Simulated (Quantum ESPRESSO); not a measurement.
# NbW (P-6m2) in Quantum ESPRESSO: equation of state

How stiff is NbW in PBE, and what volume does it want? The cell is scaled to several volumes.

All numbers are computed with Quantum ESPRESSO 7.5; they aren't measurements. Logs are shortened: lines on timing, memory, paths and dates and some standing lists are left out, and cuts for length are marked.

## (1) The crystal as given

It takes space group P-6m2 (No. 187, hexagonal). Conventional cell: a = 2.801 Å, b = 2.801 Å, c = 3.993 Å, α = 90.00°, β = 90.00°, γ = 120.00°. Around Nb (site symmetry -6m2) lie 6 W at 2.57 Å and 6 Nb at 2.80 Å. Around W (site symmetry -6m2) lie 6 Nb at 2.57 Å and 6 W at 2.80 Å.

The cell was built by a generator and needn't be a form met in nature.

## (2) Single point, PBE, 12.75 Å³/atom

The input, pw.in:

```
&CONTROL
  calculation = 'scf'
  prefix = 'pwscf'
  outdir = './tmp'
  pseudo_dir = './pseudo'
  tstress = .true.
  disk_io = 'nowf'
/
&SYSTEM
  ibrav = 0
  nat = 2
  ntyp = 2
  ecutwfc = 55
  ecutrho = 440
  nbnd = 21
  occupations = 'smearing'
  smearing = 'fd'
  degauss = 0.00367493
/
&ELECTRONS
  conv_thr = 4d-10
  electron_maxstep = 120
  mixing_beta = 0.5
/
ATOMIC_SPECIES
Nb    92.9064 Nb.pbe-spn-kjpaw_psl.0.3.0.UPF
W    183.8400 W_pbe_v1.2.uspp.F.UPF
CELL_PARAMETERS angstrom
   2.7434781390    0.0000000000    0.0000000000
  -1.3717390646    2.3759217577    0.0000000000
   0.0000000000    0.0000000000    3.9117623999
ATOMIC_POSITIONS crystal
Nb     0.3333333300    0.6666666700    0.0000000000
W      0.6666666700    0.3333333300    0.5000000000
K_POINTS automatic
11 11 7 0 0 0
```

Potentials or basis: SSSP 1.3 efficiency PBE.

The run is started by

```console
OMP_NUM_THREADS=1 pw.x -in pw.in > pw.out
```

pw.out:

```text
This program is part of the open-source Quantum ESPRESSO suite
     for quantum simulation of materials; please cite
         "P. Giannozzi et al., J. Phys.:Condens. Matter 21 395502 (2009);
         "P. Giannozzi et al., J. Phys.:Condens. Matter 29 465901 (2017);
         "P. Giannozzi et al., J. Chem. Phys. 152 154105 (2020);
     in publications or presentations arising from this work. More details at

     file Nb.pbe-spn-kjpaw_psl.0.3.0.UPF: wavefunction(s)  4S 4P renormalized
     Message from routine setup:
     using ibrav=0 with symmetry is DISCOURAGED, use correct ibrav instead

     G-vector sticks info
     --------------------
     sticks:   dense  smooth     PW     G-vecs:    dense   smooth      PW
     Sum         817     421    121                26833     9515    1651

     Using Slab Decomposition

     bravais-lattice index     =            0
     lattice parameter (alat)  =       5.1844  a.u.
     unit-cell volume          =     172.0690 (a.u.)^3
     number of atoms/cell      =            2
     number of atomic types    =            2
     number of electrons       =        27.00
     number of Kohn-Sham states=           21
     kinetic-energy cutoff     =      55.0000  Ry
     charge density cutoff     =     440.0000  Ry
     scf convergence threshold =      4.0E-10
     mixing beta               =       0.5000
     number of iterations used =            8  plain     mixing
     Exchange-correlation= SLA  PW   PBE  PBE
                           (   1   4   3   4   0   0   0)

     celldm(1)=   5.184422  celldm(2)=   0.000000  celldm(3)=   0.000000
     celldm(4)=   0.000000  celldm(5)=   0.000000  celldm(6)=   0.000000

     crystal axes: (cart. coord. in units of alat)
               a(1) = (   1.000000   0.000000   0.000000 )
               a(2) = (  -0.500000   0.866025   0.000000 )
               a(3) = (   0.000000   0.000000   1.425841 )

     reciprocal axes: (cart. coord. in units 2 pi/alat)
               b(1) = (  1.000000  0.577350 -0.000000 )
               b(2) = (  0.000000  1.154701  0.000000 )
               b(3) = (  0.000000 -0.000000  0.701341 )

     PseudoPot. # 1 for Nb read from file:
     Nb.pbe-spn-kjpaw_psl.0.3.0.UPF
     Pseudo is Projector augmented-wave + core cor, Zval = 13.0
     Generated using "atomic" code by A. Dal Corso  v.5.0.99 svn rev. 10869
     Shape of augmentation charge: PSQ
     Using radial grid of 1227 points,  6 beta functions with:
                l(1) =   0
                l(2) =   0
                l(3) =   1
                l(4) =   1
                l(5) =   2
                l(6) =   2
     Q(r) pseudized with 0 coefficients

     PseudoPot. # 2 for W  read from file:
     W_pbe_v1.2.uspp.F.UPF
     Pseudo is Ultrasoft + core correction, Zval = 14.0
     Generated by new atomic code, or converted to UPF format
     Using radial grid of  923 points,  8 beta functions with:
                l(1) =   0
                l(2) =   0
                l(3) =   0
                l(4) =   1
                l(5) =   1
                l(6) =   2
                l(7) =   2
                l(8) =   3
     Q(r) pseudized with  6 coefficients,  rinner =    1.350   1.350   1.350
                                                       1.350   1.350   1.350
                                                       1.350

     atomic species   valence    mass     pseudopotential
     Nb               13.00    92.90640     Nb( 1.00)
     W                14.00   183.84000     W ( 1.00)

     12 Sym. Ops. (no inversion) found

   Cartesian axes

     site n.     atom                  positions (alat units)
         1        Nb     tau(   1) = (  -0.0000000   0.5773503   0.0000000  )
         2        W      tau(   2) = (   0.5000000   0.2886751   0.7129203  )

     number of k points=    64  Fermi-Dirac smearing, width (Ry)=  0.0037
                       cart. coord. in units 2pi/alat
        k(    1) = (   0.0000000   0.0000000   0.0000000), wk =   0.0023613
        k(    2) = (   0.0000000   0.0000000   0.1001915), wk =   0.0047226
        k(    3) = (   0.0000000   0.0000000   0.2003831), wk =   0.0047226
        k(    4) = (   0.0000000   0.0000000   0.3005746), wk =   0.0047226
        k(    5) = (   0.0000000   0.1049728   0.0000000), wk =   0.0141677
        k(    6) = (   0.0000000   0.1049728   0.1001915), wk =   0.0283353
[... 56 lines left out ...]
        k(   63) = (   0.2727273   0.5773503   0.2003831), wk =   0.0283353
        k(   64) = (   0.2727273   0.5773503   0.3005746), wk =   0.0283353

     Dense  grid:    26833 G-vectors     FFT dimensions: (  36,  36,  50)

     Smooth grid:     9515 G-vectors     FFT dimensions: (  25,  25,  36)

     Initial potential from superposition of free atoms

     starting charge      26.8975, renormalised to      27.0000

     negative rho (up, down):  6.131E-02 0.000E+00
     Starting wfcs are   23 randomized atomic wfcs

     Self-consistent Calculation

     iteration #  1     ecut=    55.00 Ry     beta= 0.50
     Davidson diagonalization with overlap
     ethr =  1.00E-02,  avg # of iterations =  4.4

     Threshold (ethr) on eigenvalues was too large:
     Diagonalizing with lowered threshold

     Davidson diagonalization with overlap
     ethr =  9.73E-04,  avg # of iterations =  1.1

     negative rho (up, down):  6.355E-02 0.000E+00

     total energy              =    -493.00606182 Ry
     estimated scf accuracy    <       0.26400565 Ry

     iteration #  2     ecut=    55.00 Ry     beta= 0.50
     Davidson diagonalization with overlap
     ethr =  9.78E-04,  avg # of iterations =  2.7

     negative rho (up, down):  6.343E-02 0.000E+00

     total energy              =    -492.98768805 Ry
     estimated scf accuracy    <       0.98217923 Ry

     iteration #  3     ecut=    55.00 Ry     beta= 0.50
     Davidson diagonalization with overlap
     ethr =  9.78E-04,  avg # of iterations =  2.0

     negative rho (up, down):  6.498E-02 0.000E+00

     total energy              =    -493.12037587 Ry
     estimated scf accuracy    <       0.00788368 Ry

     iteration #  4     ecut=    55.00 Ry     beta= 0.50
     Davidson diagonalization with overlap
     ethr =  2.92E-05,  avg # of iterations =  2.8

     negative rho (up, down):  6.540E-02 0.000E+00

     total energy              =    -493.12141295 Ry
     estimated scf accuracy    <       0.00014858 Ry

     iteration #  5     ecut=    55.00 Ry     beta= 0.50
     Davidson diagonalization with overlap
     ethr =  5.50E-07,  avg # of iterations =  3.4

     negative rho (up, down):  6.543E-02 0.000E+00

     total energy              =    -493.12144593 Ry
     estimated scf accuracy    <       0.00001539 Ry

     iteration #  6     ecut=    55.00 Ry     beta= 0.50
     Davidson diagonalization with overlap
     ethr =  5.70E-08,  avg # of iterations =  2.0

     negative rho (up, down):  6.536E-02 0.000E+00

     total energy              =    -493.12144795 Ry
     estimated scf accuracy    <       0.00000030 Ry

     iteration #  7     ecut=    55.00 Ry     beta= 0.50
     Davidson diagonalization with overlap
     ethr =  1.13E-09,  avg # of iterations =  4.0

     negative rho (up, down):  6.532E-02 0.000E+00

     total energy              =    -493.12144813 Ry
     estimated scf accuracy    <       0.00000004 Ry

     iteration #  8     ecut=    55.00 Ry     beta= 0.50
     Davidson diagonalization with overlap
     ethr =  1.36E-10,  avg # of iterations =  2.3

     negative rho (up, down):  6.531E-02 0.000E+00

     total energy              =    -493.12144814 Ry
     estimated scf accuracy    <          1.4E-09 Ry

     iteration #  9     ecut=    55.00 Ry     beta= 0.50
     Davidson diagonalization with overlap
     ethr =  5.09E-12,  avg # of iterations =  3.0

     negative rho (up, down):  6.532E-02 0.000E+00

     End of self-consistent calculation

          k = 0.0000 0.0000 0.0000 (  1169 PWs)   bands (ev):

   -45.6209 -26.6214 -10.5905  -9.4274  -9.4274  -2.4888  -1.7924  -1.7924
    18.7946  21.1996  26.3201  26.3201  27.8899  27.8899  28.2428  28.2428
    28.8418  32.2822  33.1758  33.1758  40.2518

          k = 0.0000 0.0000 0.1002 (  1181 PWs)   bands (ev):

   -45.6204 -26.6298 -10.5169  -9.4252  -9.4252  -2.6169  -1.7968  -1.7968
    19.1222  21.4178  25.9387  25.9387  27.7152  27.7152  28.5638  28.7977
    28.7977  31.4270  33.5730  33.5730  39.4464

          k = 0.0000 0.0000 0.2004 (  1182 PWs)   bands (ev):

   -45.6194 -26.6485 -10.3446  -9.4203  -9.4203  -2.9084  -1.8067  -1.8067
    19.9297  22.0240  25.5791  25.5791  26.8824  26.8824  27.8534  29.6308
    30.3660  30.3660  34.0525  34.0525  38.8263

          k = 0.0000 0.0000 0.3006 (  1164 PWs)   bands (ev):

   -45.6185 -26.6633 -10.1985  -9.4163  -9.4163  -3.1470  -1.8146  -1.8146
    20.6775  22.7360  25.5785  25.5785  26.1644  26.1644  27.2278  28.0457
    32.1264  32.1264  33.5937  33.5937  39.2449

          k = 0.0000 0.1050 0.0000 (  1185 PWs)   bands (ev):

   -45.6107 -26.5948 -10.5542  -9.5417  -9.4553  -2.5071  -1.9745  -1.8272
    19.1973  21.5152  25.6730  26.6690  27.4620  27.5664  27.9824  28.5775
    29.4287  30.5181  33.5550  35.6208  41.0721

          k = 0.0000 0.1050 0.1002 (  1175 PWs)   bands (ev):

   -45.6103 -26.6024 -10.4880  -9.5412  -9.4529  -2.6267  -1.9688  -1.8326
    19.5040  21.7333  25.5042  26.1758  27.1672  27.8531  27.9200  28.7297
    29.5439  30.5631  33.8877  35.1920  40.3017

          k = 0.0000 0.1050 0.2004 (  1172 PWs)   bands (ev):

   -45.6093 -26.6196 -10.3322  -9.5424  -9.4474  -2.8869  -1.9669  -1.8448
    20.2721  22.3374  25.3264  25.8117  26.1784  27.1700  27.4739  29.6422
    30.2391  30.6678  34.1978  34.6713  39.7273

          k = 0.0000 0.1050 0.3006 (  1184 PWs)   bands (ev):

   -45.6085 -26.6333 -10.1983  -9.5469  -9.4429  -3.0937  -1.9708  -1.8547
    21.0161  23.0618  25.1068  25.4589  25.8456  26.4356  27.2295  28.3178
    32.0114  32.2235  33.5559  33.7710  40.1199

          k = 0.0000 0.2099 0.0000 (  1191 PWs)   bands (ev):

   -45.5834 -26.5226 -10.4551  -9.8407  -9.5294  -2.5576  -2.4444  -1.9194
    20.2489  22.1866  24.7239  26.1189  26.8619  27.6247  27.6870  29.5418
    29.5437  30.4631  34.3902  38.6810  43.0507

          k = 0.0000 0.2099 0.1002 (  1180 PWs)   bands (ev):

   -45.5830 -26.5283 -10.4115  -9.8426  -9.5262  -2.6773  -2.3900  -1.9276
    20.4751  22.3891  24.7662  25.8805  26.5183  27.2933  28.2975  29.2989
    29.5126  30.7929  34.5583  37.7318  42.5160

          k = 0.0000 0.2099 0.2004 (  1177 PWs)   bands (ev):

   -45.5821 -26.5413 -10.3042  -9.8554  -9.5192  -2.8483  -2.3661  -1.9460
    21.0623  22.9460  24.8472  25.1833  26.3391  26.8184  27.9930  29.2581
    30.1771  31.3904  34.4578  36.1975  42.0228

          k = 0.0000 0.2099 0.3006 (  1179 PWs)   bands (ev):

   -45.5815 -26.5517 -10.2010  -9.8819  -9.5135  -2.9605  -2.3724  -1.9607
    21.7174  23.5128  24.2429  25.1042  26.5507  26.8461  27.1941  28.1990
    31.8392  32.7077  33.4582  34.4858  42.2168
[... 267 lines left out ...]
   -45.4838 -26.2525 -10.5358 -10.1354 -10.0782  -3.4785  -2.8088  -2.7508
    21.9136  23.2567  23.7468  24.6222  26.5148  28.1796  29.2077  33.0948
    34.3661  35.8643  35.9245  37.5294  39.4531

          k = 0.2727 0.4724 0.1002 (  1192 PWs)   bands (ev):

   -45.4836 -26.2512 -10.5541 -10.1533 -10.0933  -3.4411  -2.8244  -2.6870
    22.1049  23.4256  23.9209  24.1733  26.9516  27.6864  29.0569  32.6720
    34.2191  34.6381  36.5093  37.8520  40.4564

          k = 0.2727 0.4724 0.2004 (  1192 PWs)   bands (ev):

   -45.4832 -26.2482 -10.5991 -10.1833 -10.1312  -3.3712  -2.8140  -2.5761
    22.5055  23.4553  24.0013  24.4820  26.6732  27.5262  28.6434  31.2412
    32.9857  34.5893  37.3272  38.2334  41.9142

          k = 0.2727 0.4724 0.3006 (  1195 PWs)   bands (ev):

   -45.4829 -26.2458 -10.6372 -10.2138 -10.1512  -3.3364  -2.7695  -2.5031
    22.6786  23.2954  24.4857  25.1436  26.2485  27.3005  28.5279  29.4226
    33.0948  33.9773  37.8584  38.6641  42.6677

          k = 0.2727 0.5774 0.0000 (  1192 PWs)   bands (ev):

   -45.4770 -26.2337 -10.5092 -10.2513 -10.0518  -3.4308  -2.9889  -2.7636
    21.6583  23.3430  24.0370  24.8068  26.8284  27.7864  29.7162  33.7750
    34.3687  35.5628  35.9054  37.2559  38.6219

          k = 0.2727 0.5774 0.1002 (  1194 PWs)   bands (ev):

   -45.4768 -26.2319 -10.5228 -10.2639 -10.0839  -3.3905  -2.9919  -2.7047
    21.9187  23.4981  23.9554  24.6695  26.8696  27.5454  29.5129  33.4867
    33.8983  34.4220  36.2649  37.6830  40.1513

          k = 0.2727 0.5774 0.2004 (  1193 PWs)   bands (ev):

   -45.4765 -26.2278 -10.5638 -10.2787 -10.1557  -3.3349  -2.9619  -2.5759
    22.5199  23.8569  23.9543  24.3030  26.7967  27.2935  29.1259  31.6147
    32.8858  33.6709  37.9522  38.6967  42.1434

          k = 0.2727 0.5774 0.3006 (  1194 PWs)   bands (ev):

   -45.4762 -26.2245 -10.6043 -10.2803 -10.2127  -3.3292  -2.8973  -2.4761
    22.9499  23.6891  24.1779  24.6423  26.5344  27.2135  29.0442  29.7694
    32.4410  33.0866  39.5362  39.9069  42.7699

     the Fermi energy is    27.5078 ev

!    total energy              =    -493.12144814 Ry
     estimated scf accuracy    <          2.4E-10 Ry
     smearing contrib. (-TS)   =      -0.00076822 Ry
     internal energy E=F+TS    =    -493.12067992 Ry

     The total energy is F=E-TS. E is the sum of the following terms:
     one-electron contribution =       0.02622990 Ry
     hartree contribution      =      24.54738628 Ry
     xc contribution           =     -71.10074719 Ry
     ewald contribution        =    -238.08665434 Ry
     one-center paw contrib.   =    -208.50689457 Ry

     convergence has been achieved in   9 iterations

     Computing stress (Cartesian axis) and pressure

     negative rho (up, down):  6.532E-02 0.000E+00
          total   stress  (Ry/bohr**3)                   (kbar)     P=     1224.96
   0.00786974  -0.00000000   0.00000000         1157.68       -0.00        0.00
  -0.00000000   0.00786974  -0.00000000           -0.00     1157.68       -0.00
   0.00000000  -0.00000000   0.00924184            0.00       -0.00     1359.52

=------------------------------------------------------------------------------=
   JOB DONE.
=------------------------------------------------------------------------------=
```

It took 36 s on 1 thread of Arm Neoverse V1, shared host; peak memory 0.24 GiB.

Results:

```yaml
Free_energy: -6709.2591 eV
Pressure: 122.5 GPa
Band_gap_on_the_k_mesh: none (metal or under the smearing width)
```

Caveat: the cell as given lies far from equilibrium.

## (3) Single point, PBE, 13.02 Å³/atom

Changes to pw.in since step 2:

```diff
@@ -28,5 +28,5 @@
 CELL_PARAMETERS angstrom
-   2.7434781390    0.0000000000    0.0000000000
-  -1.3717390646    2.3759217577    0.0000000000
-   0.0000000000    0.0000000000    3.9117623999
+   2.7627990442    0.0000000000    0.0000000000
+  -1.3813995172    2.3926541523    0.0000000000
+   0.0000000000    0.0000000000    3.9393109301
 ATOMIC_POSITIONS crystal
```

Potentials or basis: SSSP 1.3 efficiency PBE.

The run is started by

```console
OMP_NUM_THREADS=1 pw.x -in pw.in > pw.out
```

It took 38 s on 1 thread of Arm Neoverse V1, shared host; peak memory 0.24 GiB.

The run converged. Its results:

| Item | Value |
| --- | --- |
| Free energy | -6709.6530 eV |
| Pressure | 109.8 GPa |
| Band gap on the k mesh | none (metal or under the smearing width) |

Caveat: the cell as given lies far from equilibrium.

## (4) Single point, PBE, 13.29 Å³/atom

Changes to pw.in since step 3:

```diff
@@ -28,5 +28,5 @@
 CELL_PARAMETERS angstrom
-   2.7627990442    0.0000000000    0.0000000000
-  -1.3813995172    2.3926541523    0.0000000000
-   0.0000000000    0.0000000000    3.9393109301
+   2.7818534328    0.0000000000    0.0000000000
+  -1.3909267115    2.4091557369    0.0000000000
+   0.0000000000    0.0000000000    3.9664794502
 ATOMIC_POSITIONS crystal
```

The run is started by

```console
OMP_NUM_THREADS=1 pw.x -in pw.in > pw.out
```

It took 38 s on 1 thread of Arm Neoverse V1, shared host; peak memory 0.25 GiB.

It converged, with:

| Property | Result |
| --- | --- |
| Free energy | -6710.0057 eV |
| Pressure | 98.2 GPa |
| Band gap on the k mesh | none (metal or under the smearing width) |

Caveat: the cell as given lies far from equilibrium.

## (5) Single point, PBE, 13.56 Å³/atom

Changes to pw.in since step 4:

```diff
@@ -28,5 +28,5 @@
 CELL_PARAMETERS angstrom
-   2.7818534328    0.0000000000    0.0000000000
-  -1.3909267115    2.4091557369    0.0000000000
-   0.0000000000    0.0000000000    3.9664794502
+   2.8006503100    0.0000000000    0.0000000000
+  -1.4003251500    2.4254343100    0.0000000000
+   0.0000000000    0.0000000000    3.9932808000
 ATOMIC_POSITIONS crystal
```

The run is started by

```console
OMP_NUM_THREADS=1 pw.x -in pw.in > pw.out
```

It took 39 s on 1 thread of Arm Neoverse V1, shared host; peak memory 0.25 GiB.

It converged, with:

```
Free energy            : -6710.3207 eV
Pressure               : 87.5 GPa
Band gap on the k mesh : none (metal or under the smearing width)
```

Caveat: the cell as given lies far from equilibrium.

## (6) Single point, PBE, 13.83 Å³/atom

Changes to pw.in since step 5:

```diff
@@ -28,5 +28,5 @@
 CELL_PARAMETERS angstrom
-   2.8006503100    0.0000000000    0.0000000000
-  -1.4003251500    2.4254343100    0.0000000000
-   0.0000000000    0.0000000000    3.9932808000
+   2.8191982036    0.0000000000    0.0000000000
+  -1.4095990968    2.4414972570    0.0000000000
+   0.0000000000    0.0000000000    4.0197271389
 ATOMIC_POSITIONS crystal
```

Potentials or basis: SSSP 1.3 efficiency PBE.

The run is started by

```console
OMP_NUM_THREADS=1 pw.x -in pw.in > pw.out
```

Wall time 39 s (1 thread of Arm Neoverse V1, shared host); peak memory 0.25 GiB.

It converged, with:

```yaml
Free_energy: -6710.6010 eV
Pressure: 77.7 GPa
Band_gap_on_the_k_mesh: none (metal or under the smearing width)
```

Caveat: the cell as given lies far from equilibrium.

## (7) Single point, PBE, 14.11 Å³/atom

Changes to pw.in since step 6:

```diff
@@ -28,5 +28,5 @@
 CELL_PARAMETERS angstrom
-   2.8191982036    0.0000000000    0.0000000000
-  -1.4095990968    2.4414972570    0.0000000000
-   0.0000000000    0.0000000000    4.0197271389
+   2.8375051984    0.0000000000    0.0000000000
+  -1.4187525941    2.4573515795    0.0000000000
+   0.0000000000    0.0000000000    4.0458299946
 ATOMIC_POSITIONS crystal
```

The run is started by

```console
OMP_NUM_THREADS=1 pw.x -in pw.in > pw.out
```

Wall time 41 s (1 thread of Arm Neoverse V1, shared host); peak memory 0.26 GiB.

The run converged. Its results:

- Free energy: -6710.8494 eV
- Pressure: 68.7 GPa
- Band gap on the k mesh: none (metal or under the smearing width)

Caveat: the cell as given lies far from equilibrium.

(Part 1 of 2 ends here.)
